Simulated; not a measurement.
## SiSn2: competing structures

Computed with an electronic-structure code, DFT PBE, scalar-relativistic, plane waves, PAW. All cells share a 420 eV cutoff and Γ-centred k meshes spaced at most about 0.3 Å⁻¹ (about 0.25 or finer for metals, 2π included). No spin polarisation.

Energies over the elements count from the elements' standard structures at the same level, with no fitted energy shifts. The references include grey tin.

Temperature and zero-point effects are left out. Only the structures computed here compete, so a lower one can exist. For metals, differences of a few meV/atom aren't resolved. Weakly bound directions are ill-defined at this level, which has no dispersion term (P6_3/mmc at 26.6 Å³/atom, P6_3/mmc at 24.0 Å³/atom), and this can change margins and order among such cells. The zero gap of P-3m1 at 30.8 Å³/atom, Fmmm at 29.2 Å³/atom may come from the functional, which often closes small gaps.

Invented guesses were relaxed alike, and ends that match in structure were merged. ΔE counts from the first row. Coordination counts Si atoms around Sn (those within 1.25 times the shortest such distance or 1.15 times the sum of covalent radii; a plus sign parts nearer from farther groups; the shortest distance is added where it is long for a bond; a slash parts the counts of unlike sites). The ends were matched against large subsets of the Crystallography Open Database and the Materials Project, so a missing match doesn't prove that a structure is unreported.

```csv
#,reached from,type and space group,atoms,Å³/atom,coordination,ΔE (meV/atom),gap on mesh (eV),in databases
1,Si and Sn ordered on diamond sites,P-3m1 (No. 164),6,30.7,Sn 3/3+3 from 4.5 Å,0,0.00,no match
2,Si and Sn ordered on diamond sites,P-3m1 (No. 164),6,30.8,Sn 1/3,27,0.00,no match
3,Si and Sn ordered on hcp sites,P-3m1 (No. 164),6,25.2,Sn 4 from 3.0 Å/1+6 from 4.9 Å,79,0.00,no match
4,marcasite type (Pnnm),"marcasite, Pnnm (No. 58)",6,26.4,Sn 3,121,0.00,no match
5,Si and Sn ordered on hcp sites,"2H molybdenite, P6_3/mmc (No. 194)",6,26.6,Sn 3,122,0.00,no match
6,"a relaxed cell, shaken at random and relaxed again",Pm (No. 6),6,25.7,Sn 2/2+2,153,0.00,no match
7,Si and Sn ordered on fcc sites,Fmmm (No. 69),3,23.9,Sn 4,185,0.00,no match
8,Si and Sn ordered on hcp sites,"2H molybdenite, P6_3/mmc (No. 194)",6,24.0,Sn 3 from 3.0 Å,251,0.00,no match
9,Si and Sn ordered on hcp sites,P-6m2 (No. 187),6,23.9,Sn 3 from 3.0 Å/6 from 3.1 Å/2+12 from 5.3 Å,261,0.00,no match
10,AlB2 type (P6/mmm),P6/mmm (No. 191),3,24.3,Sn 6 from 3.4 Å,350,0.00,no match
11,"4-, 6-connected net, elements by coordination",Fmmm (No. 69),3,29.2,Sn 2,480,0.00,no match
```

The lowest: Space group P-3m1 (No. 164), trigonal, a = 4.425 Å, c = 10.872 Å. Si has 1 Si at 2.37 Å and 3 Sn at 2.69 Å; around Sn on its first site lie 4 Sn at 2.79–2.87 Å; Sn on its second site is surrounded by 3 Si at 2.69 Å and 1 Sn at 2.87 Å. Its energy over the elements is +0.11 eV/atom. It can't be a ground state, since the elements alone are lower. An observed structure of this formula, if there is one, may be missing.

```cif
data_structure
_symmetry_space_group_name_H-M 'P 1'
_symmetry_Int_Tables_number 1
_cell_length_a 4.4249
_cell_length_b 4.4249
_cell_length_c 10.8720
_cell_angle_alpha 90.000
_cell_angle_beta 90.000
_cell_angle_gamma 120.000
_cell_volume 184.35
loop_
_atom_site_label
_atom_site_type_symbol
_atom_site_fract_x
_atom_site_fract_y
_atom_site_fract_z
_atom_site_occupancy
Si1 Si 0.00000 0.00000 0.39121 1
Si2 Si 0.00000 0.00000 0.60879 1
Sn1 Sn 0.33333 0.66667 0.05138 1
Sn2 Sn 0.66667 0.33333 0.68497 1
Sn3 Sn 0.33333 0.66667 0.31503 1
Sn4 Sn 0.66667 0.33333 0.94862 1
```

The second: Space group P-3m1 (No. 164), trigonal, a = 4.423 Å, c = 10.902 Å. Si has 4 Sn at 2.62–2.68 Å; around Sn on its first site lie 1 Si at 2.62 Å and 3 Sn at 2.79 Å; around Sn on its second site lie 3 Si at 2.68 Å and 1 Sn at 2.89 Å. Counting Si atoms around Sn, the first has Sn 3/3+3 from 4.5 Å and the second has Sn 1/3. Cells relaxed within their symmetry can be saddle points. Some candidate types were left out of the draw beforehand, so a known form may be missing.
